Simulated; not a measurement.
# TiC/MgO/TiC: conductance against the thickness of the layer

How fast does the current through TiC/MgO/TiC fall with each added layer? Both electrodes are TiC rock salt(111); the barrier is MgO rock salt(111) (Mg and Mg faces). In the first transport cell, after relaxation, the nearest pair of electrode and barrier is C–Mg at 2.00 Å, along the normal, at the lower face and C–Mg at 2.00 Å, along the normal, at the upper one. All share a net of side 3.033 Å, which strains the lower electrode by -0.9 % and the barrier by +0.9 %, against typed lattice constants near PBE's. The first steps treat the bulk electrodes alone.

Method: PBE DFT, plane waves, PAW files, in the first sound run; inputs show where later runs differ.

Most raw output is cut from this account.

**1. Set-up**

The structure is trigonal, space group R-3m (No. 166). The conventional cell has a = 3.033 Å, b = 3.033 Å, c = 7.549 Å, α = 90.00°, β = 90.00°, γ = 120.00°. Nearest to Ti lie 6 C at 2.16 Å. C has 6 Ti at 2.16 Å nearest. Farther neighbours are not listed.

**2. The strained electrode**

The electrode is held to the junction's net and relaxed along the normal; its spacing is used for the ideal lead layers.

Input file input.yaml:

```yaml
crystal:
  lattice:
    - [3.033, 0.0, 0.0]
    - [-1.5165, 2.6266550497, 0.0]
    - [0.0, 0.0, 7.5491143216]
  atoms:
    - { symbol: Ti, position: [0.0, 0.0, 0.0] }
    - { symbol: C, position: [0.3333333333, 0.6666666667, 0.1666666667] }
    - { symbol: Ti, position: [0.6666666667, 0.3333333333, 0.3333333333] }
    - { symbol: C, position: [0.0, 0.0, 0.5] }
    - { symbol: Ti, position: [0.3333333333, 0.6666666667, 0.6666666667] }
    - { symbol: C, position: [0.6666666667, 0.3333333333, 0.8333333333] }
kpoints:
  mp_grid: { grid: [12, 12, 4] }
scf:
  occupations: { method: fermi_dirac, width: 0.1 }
  max_iter: 150
hamiltonian:
  xc: pbe
relax:
  f_tol: 0.01
  max_steps: 40
  cell: { fix: [a, b, angles] }
```

The run is started by

```console
$ dft run input.yaml --threads 4 --pin off --max-ram 12288MiB --backend cpu --events-out ev --progress --plain --runs-dir out
```

The job ended after 2.6 s (4 threads of Arm Neoverse V2, shared host; peak memory 0.43 GiB).

Little changed from the start: no atom moved by 0.005 Å and no cell edge by 0.1 %.

Numbers from this step:

```yaml
free_energy: -8256.8098 eV
fermi_energy: 14.93 eV
pressure: 3.743 GPa
```

**3. Relaxation**

System of this step: TiC/MgO/TiC. The cell holds 15 atoms: 4 Ti, 4 C, 4 Mg and 3 O. Cell: a = 3.033 Å, b = 3.033 Å, c = 35.303 Å, α = 90.0°, β = 90.0°, γ = 120.0°. Vacuum lies along c.

Tunnelling depends exponentially on distance, so the interfaces are relaxed first. A short slab in vacuum serves: only the barrier and the layers next to it are taken over, and later cells can add or drop layers in the barrier's middle. The dipole correction removes the field that unlike faces would set up across the vacuum.

Input file input.yaml:

```yaml
crystal:
  lattice:
    - [3.033, 0.0, 0.0]
    - [-1.5165, 2.6266550497, 0.0]
    - [0.0, 0.0, 35.3026697334]
  atoms:
    - { symbol: Ti, position: [0.33333333, 0.66666667, 0.2266117566] }
    - { symbol: C, position: [0.66666667, 0.33333333, 0.2622517161] }
    - { symbol: Ti, position: [0.0, 0.0, 0.2978916756] }
    - { symbol: C, position: [0.33333333, 0.66666667, 0.3335316351] }
    - { symbol: Mg, position: [0.33333333, 0.66666667, 0.3964163976] }
    - { symbol: O, position: [0.66666667, 0.33333333, 0.4309442651] }
    - { symbol: Mg, position: [0.0, 0.0, 0.4654721325] }
    - { symbol: O, position: [0.33333333, 0.66666667, 0.5] }
    - { symbol: Mg, position: [0.66666667, 0.33333333, 0.5345278675] }
    - { symbol: O, position: [0.0, 0.0, 0.5690557349] }
    - { symbol: Mg, position: [0.33333333, 0.66666667, 0.6035836024] }
    - { symbol: C, position: [0.33333333, 0.66666667, 0.6664683649] }
    - { symbol: Ti, position: [0.66666667, 0.33333333, 0.7021083244] }
    - { symbol: C, position: [0.0, 0.0, 0.7377482839] }
    - { symbol: Ti, position: [0.33333333, 0.66666667, 0.7733882434] }
kpoints:
  mp_grid: { grid: [8, 8, 1] }
scf:
  occupations: { method: fermi_dirac, width: 0.1 }
  max_iter: 150
hamiltonian:
  xc: pbe
efield:
  axis: 3
  dipole_correction: true
relax:
  f_tol: 0.04
  max_steps: 60
output:
  forces: true
```

Run time: 26 s. Hardware: 4 threads; peak memory 0.82 GiB.

This run has no spin polarisation, although Ti can carry a moment.

The steps of the relaxation:

```
step  energy less that of the first step (eV)  largest force component (eV/Å)
   1                                   0.0000                          1.5591
   2                                  -0.6212                          1.8733
   3                                  -1.4400                          1.5244
   4                                  -1.6758                          0.5639
   5                                  -1.7106                          0.4122
   6                                  -1.7334                          0.0274
   7                                  -1.7334                          0.0289
```

Forces are held to the 6 operations that the run works with; a distortion that breaks them can't arise in this run.

The atoms that moved most (Å):

| atom | dx | dy | dz | length |
| --- | --- | --- | --- | --- |
| Ti13 | 0.000 | 0.000 | -0.540 | 0.540 |
| Ti3 | 0.000 | 0.000 | 0.540 | 0.540 |
| Ti1 | 0.000 | 0.000 | 0.527 | 0.527 |
| Ti15 | 0.000 | 0.000 | -0.526 | 0.526 |
| C2 | 0.000 | 0.000 | 0.228 | 0.228 |
| C14 | 0.000 | 0.000 | -0.228 | 0.228 |
| C12 | 0.000 | 0.000 | -0.205 | 0.205 |
| C4 | 0.000 | 0.000 | 0.205 | 0.205 |

This step gave:

* free energy: -20407.0614 eV
* Fermi energy: 5.534 eV

The largest force component on a free atom ends at 0.029 eV/Å. At one or more of this run's solves the program warned of density in the dipole ramp over its bound, where dipole, forces and levels can be off.

**4. Transmission over a wide range of energy**

This step: PBE DFT, plane waves, PAW files; ballistic transmission by layer matching between semi-infinite leads.

System of this step: TiC/MgO/TiC. The cell holds 37 atoms: 16 C, 14 Ti, 4 Mg and 3 O. Its edges and angles: a = 3.033 Å, b = 3.033 Å, c = 59.903 Å, α = 90.0°, β = 90.0°, γ = 120.0°. Regions: left electrode, 15 atoms (8 C and 7 Ti); barrier, 7 atoms (4 Mg and 3 O); right electrode, 15 atoms (8 C and 7 Ti). Vacuum lies along c.

The relaxed core is set between ideal electrode layers (this cell holds 7 atomic planes between the electrodes; where that differs from the relaxed slab, whole periods were copied in or cut out without a new relaxation), which the solver continues as semi-infinite leads. A wide energy window on a coarse mesh (12×12) shows where the Fermi level lies against the barrier's bands; the projected density of states shows how far the metals' states reach in.

Input file input.yaml:

```yaml
crystal:
  lattice:
    - [3.033, 0.0, 0.0]
    - [-1.5165, 2.6266550497, 0.0]
    - [0.0, 0.0, 59.9033006495]
  atoms:
    - { symbol: C, position: [0.66666667, 0.33333333, 0.1168549967] }
    - { symbol: Ti, position: [0.0, 0.0, 0.1378586093] }
    - { symbol: C, position: [0.33333333, 0.66666667, 0.1588622219] }
    - { symbol: Ti, position: [0.66666667, 0.33333333, 0.1798658345] }
    - { symbol: C, position: [0.0, 0.0, 0.2008694471] }
    - { symbol: Ti, position: [0.33333333, 0.66666667, 0.2218730597] }
    - { symbol: C, position: [0.66666667, 0.33333333, 0.2428766723] }
    - { symbol: Ti, position: [0.0, 0.0, 0.2638802849] }
[... 25 atom lines left out ...]
    - { symbol: Ti, position: [0.0, 0.0, 0.8201341655] }
    - { symbol: C, position: [0.33333333, 0.66666667, 0.8411377781] }
    - { symbol: Ti, position: [0.66666667, 0.33333333, 0.8621413907] }
    - { symbol: C, position: [0.0, 0.0, 0.8831450033] }
kpoints:
  mp_grid: { grid: [12, 12, 1] }
scf:
  occupations: { method: fermi_dirac, width: 0.1 }
  max_iter: 150
hamiltonian:
  xc: pbe
output:
  transmission:
    kmesh: [12, 12]
    e_range: [-2.5, 2.5]
    de: 0.1
    leads: [[6, 8], [29, 31]]
  dos: { projected: true, e_range: [-6, 5], de: 0.05 }
  write_potential: true
  write_density: true
  volumetric_format: npy
  elf: true
```

The job ended after 88 s (4 threads; peak memory 3.2 GiB).

Numbers from this step:

- free energy: -48425.6425 eV
- Fermi energy: 9.308 eV
- level to which the leads are filled: 0 eV from the Fermi level
- transmission at the Fermi level (a spin, zone mean): 0.01869
- channels of the lower lead: 0.3125
- channels of the upper lead: 0.3125
- potential step in the lower lead: 37 meV
- potential step in the upper lead: 37 meV

One spin. Transmission, zone mean against energy, zero at the Fermi level:

energy (eV), transmission, zone mean and a bar:
```
    -2.50      0.000 
    -2.30      0.000 
    -2.00      0.000 
    -1.80      0.000 
    -1.50      0.001 
    -1.30      0.000 
    -1.10      0.001 
    -0.80      0.001 
    -0.60      0.002 
    -0.40      0.005 #
    -0.10      0.015 ##
     0.00      0.019 ###
     0.10      0.023 ###
     0.20      0.024 ###
     0.40      0.002 
     0.60      0.017 ##
     0.80      0.022 ###
     0.90      0.068 #########
     1.10      0.006 #
     1.30      0.012 ##
     1.40      0.053 #######
     1.50      0.024 ###
     1.80      0.070 #########
     2.00      0.083 ###########
     2.20      0.222 ##############################
     2.30      0.134 ##################
     2.50      0.165 ######################
```

One spin. Open channels, zone mean against energy, zero at the Fermi level:

```csv
energy (eV),lower lead,upper lead
-2.50,1.85,1.85
-2.30,1.98,1.98
-2.00,1.94,1.94
-1.80,1.52,1.52
-1.50,1.5,1.42
-1.30,1.17,1.17
-1.10,0.958,0.958
-0.80,0.875,0.875
-0.60,0.583,0.583
-0.40,0.5,0.5
-0.10,0.333,0.333
0.00,0.312,0.312
0.10,0.292,0.292
0.40,0.542,0.542
0.60,0.576,0.583
0.80,0.646,0.646
1.10,0.965,0.965
1.30,1.01,1.01
1.50,0.965,0.965
1.80,1.35,1.35
2.00,1.31,1.31
2.30,1.47,1.39
2.50,1.76,1.76
```

Transmission over k1 and k2. At 0.0000 eV from the Fermi level; zeros and values more than six decades under the largest are shown at that floor.

log10 of the mean of each cell; the least values stand at a floor. Values, 12 rows by 12 columns:
```
-6.1 -3.5 -6.1 -6.1 -6.1 -6.1 -3.5 -6.1 -6.1 -6.1 -6.1 -6.1
-6.1 -6.1 -5.7 -6.1 -6.1 -6.1 -5.7 -6.1 -6.1 -6.1 -6.1 -6.1
-6.1 -6.1 -6.1 -5.8 -6.1 -6.1 -5.8 -6.1 -6.1 -6.1 -6.1 -6.1
-6.1 -6.1 -6.1 -6.1 -6.1 -6.1 -6.1 -6.1 -6.1 -6.1 -6.1 -6.1
-6.1 -6.1 -6.1 -6.1 -6.1 -0.5 -0.5 -6.1 -6.1 -6.1 -6.1 -6.1
-2.9 -3.5 -5.7 -5.8 -6.1 -0.5 -0.1 -0.5 -6.1 -5.8 -5.7 -3.5
-6.1 -6.1 -6.1 -6.1 -6.1 -6.1 -0.5 -0.5 -6.1 -6.1 -6.1 -6.1
-6.1 -6.1 -6.1 -6.1 -6.1 -6.1 -6.1 -6.1 -6.1 -6.1 -6.1 -6.1
-6.1 -6.1 -6.1 -6.1 -6.1 -6.1 -5.8 -6.1 -6.1 -5.8 -6.1 -6.1
-6.1 -6.1 -6.1 -6.1 -6.1 -6.1 -5.7 -6.1 -6.1 -6.1 -5.7 -6.1
-6.1 -6.1 -6.1 -6.1 -6.1 -6.1 -3.5 -6.1 -6.1 -6.1 -6.1 -3.5
-2.9 -6.1 -6.1 -6.1 -6.1 -6.1 -2.9 -6.1 -6.1 -6.1 -6.1 -6.1
```
Columns: k1 (b1) from -0.5 to 0.417; rows upwards: k2 (b2) from -0.5 to 0.417.

Open channels of the lower lead over k1 and k2. At 0.0000 eV from the Fermi level.

Ten even steps from '0' (0.00) to '9' (3.00):
```
030000300000
003000300000
000300300000
000000000000
000009900000
633309990333
000000990000
000000000000
000000300300
000000300030
000000300003
600000600000
```
Columns: k1 (b1) from -0.5 to 0.417; rows upwards: k2 (b2) from -0.5 to 0.417.

Projected DOS an atom over height of the atomic layer and energy from the Fermi level. Layers: C Ti C Ti C Ti C Ti C Ti C Ti C Ti C Mg O Mg O Mg O Mg C Ti C Ti C Ti C Ti C Ti C Ti C Ti C; projections on atoms miss part of the total, and the computed bands can run out at the top of the range; a column is the mean of 3 neighbouring layers, the last of those left over.

Values in states/eV, 22 rows by 13 columns, each cell a mean:
```
0.43 0.78 0.48 0.75 0.37 0.15 0.07 0.40 0.46 0.78 0.53 0.62 0.30
0.33 0.69 0.38 0.63 0.29 0.12 0.06 0.31 0.38 0.63 0.44 0.51 0.36
0.25 0.48 0.35 0.45 0.20 0.11 0.07 0.21 0.33 0.48 0.29 0.37 0.37
0.20 0.39 0.28 0.36 0.14 0.05 0.03 0.11 0.22 0.41 0.29 0.25 0.33
0.29 0.26 0.21 0.22 0.13 0.04 0.03 0.09 0.16 0.27 0.21 0.22 0.51
1.10 0.26 0.13 0.18 0.24 0.02 0.02 0.17 0.20 0.16 0.17 0.51 2.14
0.50 0.14 0.15 0.28 0.85 0.02 0.01 0.62 0.46 0.17 0.12 0.24 1.00
0.46 0.19 0.20 0.18 0.41 0.01 0.01 0.33 0.21 0.18 0.19 0.29 0.77
0.71 0.25 0.29 0.27 0.42 0.02 0.01 0.35 0.27 0.27 0.27 0.35 1.35
0.47 0.41 0.42 0.43 0.69 0.03 0.01 0.61 0.42 0.41 0.42 0.39 0.58
0.71 0.51 0.52 0.57 0.62 0.02 0.01 0.47 0.54 0.53 0.56 0.60 0.74
0.84 0.70 0.86 0.78 0.92 0.02 0.01 0.58 0.85 0.89 0.71 0.81 0.79
0.85 1.36 1.23 1.34 0.81 0.01 0.01 0.44 1.25 1.25 1.36 1.07 0.65
0.82 1.13 1.19 1.09 0.63 0.01 0.01 0.37 1.01 1.16 1.20 0.95 0.57
0.77 0.70 0.81 0.65 0.98 0.03 0.02 0.64 0.83 0.67 0.78 0.89 0.38
0.38 0.40 0.55 0.38 0.62 0.03 0.02 0.41 0.51 0.41 0.49 0.47 0.15
0.41 0.62 0.62 0.58 0.59 0.04 0.03 0.36 0.66 0.55 0.68 0.53 0.11
0.32 0.47 0.51 0.46 0.39 0.01 0.01 0.21 0.51 0.46 0.53 0.44 0.07
0.21 0.40 0.41 0.35 0.25 0.05 0.14 0.13 0.36 0.37 0.42 0.31 0.05
0.07 0.20 0.17 0.18 0.08 0.29 0.62 0.04 0.16 0.17 0.20 0.13 0.02
0.03 0.10 0.12 0.08 0.04 0.85 2.03 0.03 0.07 0.11 0.12 0.05 0.01
0.00 0.01 0.02 0.01 0.02 0.69 1.53 0.02 0.01 0.02 0.01 0.01 0.00
```
Columns: height of the atomic layer (Å) from 8.26 to 52.9 (not evenly spaced); rows upwards: energy from the Fermi level (eV) from -6 to 2.35.

Valence density in the ca plane at fractional y = 0.667, with atoms of C and Ti and Mg and O within 0.2 Å of it. It is the smooth field of the valence electrons, not physical close to the nuclei.

Ten steps, logarithmic in the rise over the least value, from '0' (0 e/Å³) to '9' (20 e/Å³), each cell a mean:
```
01221100000000122210000001122222211112222221
01221100000001122210000001122222211112222221
01111000121100011100000112221112112212211111
31000002454210000025411233321111246531111112
72000013676410000179842344421001378751000123
83000013676410000179942344421001378751000123
41000002454210000036511234321111256631110123
01110001222100011100000122221112122221111112
```
Columns run along c (16.0 Å, from fractional 0.44 to 0.71 of the cell), rows up along a (3.0 Å). Atoms in or near the plane, at fractional coordinates: O at (0.50, 0.33), Mg at (0.56, 0.33), C at (0.59, 0.33), Ti at (0.65, 0.33).

Electrostatic potential energy in the ca plane at fractional y = 0.667, with atoms of C and Ti and Mg and O within 0.2 Å of it. With pseudopotentials it is smooth inside the atoms' cores, unlike the true potential.

Ten even steps from '0' (-52 eV) to '9' (11 eV), each cell a mean:
```
89999999999877899999999999888899888899999999
89999999999877899999999999888899888889999999
99998888999988999999888999888999988899998889
99986446899999767997447899999866899999875478
99974334799998202884004899999622599999850038
99974334799997202883004899999521599999840027
99985446899998657986337899999855899999874368
99998778999988999998888999888999988899988889
```
Columns run along c (16.0 Å, from fractional 0.32 to 0.58 of the cell; values clipped at the 3rd and 97th percentile), rows up along a (3.0 Å). Atoms in or near the plane, at fractional coordinates: Ti at (0.35, 0.33), C at (0.41, 0.33), Mg at (0.44, 0.33), O at (0.50, 0.33), Mg at (0.56, 0.33).

ELF in the ca plane at fractional y = 0.667, with atoms of C and Ti and Mg and O within 0.2 Å of it. It is the smooth field of the valence electrons, not physical close to the nuclei.

Ten even steps from '0' (0.03) to '9' (0.81), each cell a mean:
```
36884000121000278741013321111378741268852211
37884000011000278741112221112379842368852210
14663002576300256410015776411267411136741013
20221027999830022013206999952133156632431158
41000049968961000043426953884110362551122489
41000059958961000043426942794110361451122489
20110027999830011024306998962132167631321259
03552002687400256410016787410266412125741114
```
Columns run along c (16.0 Å, from fractional 0.44 to 0.71 of the cell), rows up along a (3.0 Å). Atoms in or near the plane, at fractional coordinates: O at (0.50, 0.33), Mg at (0.56, 0.33), C at (0.59, 0.33), Ti at (0.65, 0.33).

At the Fermi level the transmission is 0.019, as a zone mean for one spin on this coarse mesh. At the Fermi level the layers of this cell's barrier hold from 0.014 to 0.034 states an eV and atom. In the worse lead the potential repeats within 37 meV, which the program flags as too much for a lead, so G carries that doubt.

(Continued in part 2 of 3.)

[Logs are printed without paths, hosts, clocks, repeated set-up lines and the standing remarks that a program may print on its own settings, such as how far it seeks lower states.]

[Hosts, paths, dates, database ids (printed as entryN), source tags and the programs' standing remarks are cut or masked in the printed files.]
